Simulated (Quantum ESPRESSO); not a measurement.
GaF:

```xyz
2
Lattice="0.0000 2.5770 2.5770 2.5770 0.0000 2.5770 2.5770 2.5770 0.0000" Properties=species:S:1:pos:R:3 pbc="T T T"
Ga    1.2885    1.2885    1.2885
F     0.0000    0.0000    0.0000
```

The cell was built by a generator and needn't be a form met in nature.

| Item | Value |
| --- | --- |
| Program | Quantum ESPRESSO 7.5 |
| Task | phonons |
| Functional | PBEsol |
| Potentials or basis | GBRV 1.5 PBEsol |
| Cutoff | 762 eV |
| Density cutoff | 6095 eV |
| k mesh | 4 × 4 × 4, shifted |
| Occupations | fermi-dirac, width 0.05 eV |
| Spin | no spin polarisation |
| Mixing beta | 0.5 |
| Most SCF iterations | 120 |
| SCF threshold | 4e-10 Ry |

The cell and the atoms were relaxed first, to 21.19 Å³/atom (a = 3.914 Å, b = 3.914 Å, c = 3.914 Å, α = 60.00°, β = 60.00°, γ = 60.00°), and the response was taken there.

The first run showed a gap, so the response started from a second, tighter run with fixed occupations.

Problem. What is the highest optical frequency at the zone centre, leaving out the macroscopic field of polar modes?

Solution. 79 cm⁻¹, a mode of symmetry T2 (IR and Raman). With the field the highest mode lies at 213 cm⁻¹.

Optical modes at Γ, degenerate ones joined, polar ones without the macroscopic field:
| cm⁻¹ | components | symmetry | active in | IR intensity, summed ((D/Å)²/amu) |
| --- | --- | --- | --- | --- |
| 79 | 3 | T2 | IR and Raman | 10.54 |

Zone-centre frequencies without and with the macroscopic field along z (cm⁻¹):
```csv
,optical modes in rising order
without,79 79 79
with the field,79 79 213
```

Born effective charge tensors (e):
atom 1, Ga
```
1.51 0.00 0.00
0.00 1.51 0.00
0.00 0.00 1.51
```
atom 2, F
```
-1.50  0.00  0.00
 0.00 -1.50  0.00
 0.00  0.00 -1.50
```

Electronic dielectric tensor:
```
4.51 0.00 0.00
0.00 4.51 0.00
0.00 0.00 4.51
```

Static dielectric tensor, electrons and zone-centre modes:
```
32.82  0.00  0.00
 0.00 32.82  0.00
 0.00  0.00 32.82
```

Caveat: the volume moved by over 15 % at a fixed basis, so the end points are rough.

The PBEsol phonon run behind this took 11 min of wall time on one thread of AMD EPYC (Zen 3). The host was shared with other jobs.
